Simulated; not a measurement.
**YbS in the zincblende structure**

Computed with an electronic-structure code (plane waves, PAW, 500 eV cutoff): r²SCAN, scalar-relativistic, no spin polarisation, Γ-centred 10×10×10 mesh, 0.05 eV Gaussian smearing. The datasets are the program's generated set soft_2.

```
Yb S
1.0
     0.00000    3.09975    3.09975
     3.09975    0.00000    3.09975
     3.09975    3.09975    0.00000
Yb S
1 1
Direct
  0.00000 0.00000 0.00000
  0.25000 0.25000 0.25000
```

This is a trial structure; measured cells of the compound in the Crystallography Open Database are in space group Fm-3m (rock salt).

The cell is relaxed to zero pressure at this level.

Elastic constants come from the stress of slightly strained cells with relaxed atoms, in GPa, Voigt order xx, yy, zz, yz, xz, xy in the Cartesian frame of the vectors above.

Give the elastic tensor.

```
51.3 41.3 41.3  0.0  0.0  0.0
41.3 51.3 41.3  0.0  0.0  0.0
41.3 41.3 51.3  0.0  0.0  0.0
 0.0  0.0  0.0 13.0  0.0  0.0
 0.0  0.0  0.0  0.0 13.0  0.0
 0.0  0.0  0.0  0.0  0.0 13.0
```

Is the crystal mechanically stable, and what are its polycrystalline moduli?

Stable against homogeneous strain: the smallest eigenvalue of the tensor is 10.0 GPa. Hill averages: K = 45 GPa, G = 8.9 GPa, E = 25 GPa, ν = 0.41.

For a cubic crystal three numbers say it all: C11 = 51.3, C12 = 41.3, C44 = 13.0 GPa. K = (C11 + 2C12)/3 = 44.6 GPa. The two shear moduli are C44 and C′ = (C11 − C12)/2 = 5.0 GPa, so Zener's ratio C44/C′ is 2.60: the crystal is stiffest along ⟨111⟩ and softest along ⟨100⟩. The Cauchy pressure C12 − C44 is 28 GPa; pair forces would make it zero if every atom sat on a centre of inversion, which isn't so here, so internal relaxation also enters.

The equation of state, an independent route, gives B0 = 45 GPa, against 45 GPa here.

Run time: 3.9 min on 2 threads of Arm Neoverse V1, on a shared host, peak memory 0.75 GiB.

Spin–orbit coupling, which matters for such heavy elements, is left out.
